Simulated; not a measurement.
Computed with an electronic-structure code, DFT PBE, scalar-relativistic, plane waves, PAW. Several structures of ZnCd₅O₆ were relaxed, and the powder pattern of one of them was computed from 10° to 70° in 2θ (λ = 1.5406 Å; lines under 1 % are left out).

Cu Kα1 powder pattern (kinematic, no thermal factors).
| 2θ (°) | relative intensity |
| --- | --- |
| 25.73 | 1 |
| 27.68 | 3 |
| 29.25 | 2 |
| 30.68 | 100 |
| 35.27 | 11 |
| 35.72 | 24 |
| 46.81 | 3 |
| 51.07 | 26 |
| 51.40 | 15 |
| 54.58 | 4 |
| 60.47 | 10 |
| 61.06 | 26 |
| 63.88 | 8 |

Question: Which structure gives it?
A.

Space group P4/mmm (No. 123). a = 3.343 Å, b = 3.343 Å, c = 14.024 Å, α = 90.00°, β = 90.00°, γ = 90.00°
```csv
atom,site,symmetry,x,y,z
Zn,1d,4/mmm,0.5000,0.5000,0.5000
Cd,1a,4/mmm,0.0000,0.0000,0.0000
Cd,2h,4mm,0.5000,0.5000,0.1723
Cd,2g,4mm,0.0000,0.0000,0.3410
O,2g,4mm,0.0000,0.0000,0.1710
O,2h,4mm,0.5000,0.5000,0.3479
O,1b,4/mmm,0.0000,0.0000,0.5000
O,1c,4/mmm,0.5000,0.5000,0.0000
```

B.

Space group P-4m2 (No. 115). a = 3.552 Å, b = 3.552 Å, c = 15.254 Å, α = 90.00°, β = 90.00°, γ = 90.00°
| atom | site | symmetry | x | y | z |
| --- | --- | --- | --- | --- | --- |
| Zn | 1b | -4m2 | 0.5000 | 0.5000 | 0.0000 |
| Cd | 2e | 2mm. | 0.0000 | 0.0000 | 0.8484 |
| Cd | 2f | 2mm. | 0.5000 | 0.5000 | 0.3259 |
| Cd | 1d | -4m2 | 0.0000 | 0.0000 | 0.5000 |
| O | 2g | 2mm. | 0.5000 | 0.0000 | 0.0644 |
| O | 2g | 2mm. | 0.0000 | 0.5000 | 0.2387 |
| O | 2g | 2mm. | 0.5000 | 0.0000 | 0.4129 |

C.

Space group Pmmm (No. 47). a = 3.303 Å, b = 4.724 Å, c = 10.001 Å, α = 90.00°, β = 90.00°, γ = 90.00°
```
atom  site  symmetry       x       y       z
  Zn    1c       mmm  0.0000  0.0000  0.5000
  Cd    2q       mm2  0.0000  0.0000  0.8272
  Cd    1f       mmm  0.5000  0.5000  0.0000
  Cd    2t       mm2  0.5000  0.5000  0.3390
   O    2r       mm2  0.0000  0.5000  0.8313
   O    1b       mmm  0.5000  0.0000  0.0000
   O    2s       mm2  0.5000  0.0000  0.3521
   O    1g       mmm  0.0000  0.5000  0.5000
```

Answer: B. Its strongest line, at 2θ = 30.68°, has d = λ/(2 sin θ) = 2.912 Å and is the (1 0 3) reflection of the conventional P-4m2 cell with a = 3.552 Å, c = 15.254 Å. The others have their strongest lines at 32.9° (A); 38.3° (C).

The cells needn't be stable.
